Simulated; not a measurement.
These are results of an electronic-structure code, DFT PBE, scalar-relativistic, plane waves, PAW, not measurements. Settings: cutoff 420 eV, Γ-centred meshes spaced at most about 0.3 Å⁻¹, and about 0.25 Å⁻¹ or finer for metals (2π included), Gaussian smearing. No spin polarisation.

All energies are static (0 K, no zero-point motion).

**Question.** Order these relaxed structures of Zr₃TiSi₈ by energy, lowest first, with the energy over the lowest of them.
A.

```
Zr Ti Si
1.0
     7.30404    0.00000    0.00000
     0.00000    1.83519    7.25989
     0.00000   -1.83519    7.25989
Zr Ti Si
3 1 8
Direct
  0.75140 0.60586 0.60586
  0.24860 0.60586 0.60586
  0.50000 0.39653 0.39653
  0.00000 0.39487 0.39487
  0.00000 0.05103 0.05103
  0.50000 0.05049 0.05049
  0.75774 0.94099 0.94099
  0.24226 0.94099 0.94099
  0.75425 0.25302 0.25302
  0.24576 0.25302 0.25302
  0.00000 0.75608 0.75608
  0.50000 0.75126 0.75126
```

B.

```
Zr Ti Si
1.0
     4.30156   -4.44626    0.00000
     4.30156    4.44626    0.00000
     0.00000    0.00000    5.03941
Zr Ti Si
3 1 8
Direct
  0.00000 0.50000 0.74848
  0.50000 0.00000 0.25152
  0.00000 0.00000 0.50000
  0.50000 0.50000 0.00000
  0.83553 0.34764 0.24490
  0.34764 0.83553 0.75510
  0.16447 0.65236 0.24490
  0.65236 0.16447 0.75510
  0.65286 0.65286 0.50000
  0.16103 0.16103 0.00000
  0.34714 0.34714 0.50000
  0.83897 0.83897 0.00000
```

**Answer.** A (0 meV/atom), B (80 meV/atom). Forms: A Amm2; B C222. Counting Si atoms around Ti and Zr (those within 1.25 times the shortest such distance or 1.15 times the sum of covalent radii, 1.27 where that leaves under three): A has Zr 10, Ti 10; B has Zr 10, Ti 10. A holds Si–Si nets (shortest 2.38 Å); in B the shortest Si–Si distance is 2.58 Å, near bonding range too. Both come from invented guesses. Shaken at random and relaxed again, A came back. Shaken at random and relaxed again, B came back.

Cells without such a test can be saddle points. Some candidate types were left out of the draw beforehand, so a known form may be missing.
